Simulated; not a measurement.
## LaH2, a known structure type with other elements, at an estimated volume

```
La H
1.0
     0.00000    2.69690    2.69690
     2.69690    0.00000    2.69690
     2.69690    2.69690    0.00000
La H
1 2
Direct
  0.00000 0.00000 0.00000
  0.25000 0.25000 0.25000
  0.75000 0.75000 0.75000
```

Single point with PBE, no spin polarisation. Cutoff 420 eV, PAW datasets, 11×11×11 Γ-centred k mesh, fermi-dirac filling (width 0.0146 eV).

(1) What does the stress say?

(2) Is it stable against the elements?

(3) Describe some of the short contacts.

(4) Is there a gap?

Origin: a known structure type with other elements, at an estimated volume, so it need not be a known compound. Caveats: f levels without a U or exact exchange are poorly placed.

Answers

(1) The pressure is 11.8 GPa (compression positive), so with the atoms held at these fractions the cell would first expand.

(2) -0.56 eV an atom against the elements' usual phases (free molecules for gases, crystals otherwise, with no correction for O₂ or N₂), so it is bound against them; other compounds may still compete. Relaxing would lower it.

(3) La–H at 2.34 Å: least valence density 0.26 e/Å³ and ELF 0.24 there. H–H at 2.70 Å: least valence density 0.10 e/Å³ and ELF 0.07 there. These are pseudo-fields; inside the PAW spheres they differ from the all-electron ones.

(4) It is a metal, with about 0.89 states/eV a cell as the mean within 0.25 eV of the Fermi level, mostly La d (81 %).

Cost: the run behind this (3 atoms in its input, 3 SCF iterations) took 12 s of wall time on one thread (processor not recorded). The program was a development build.
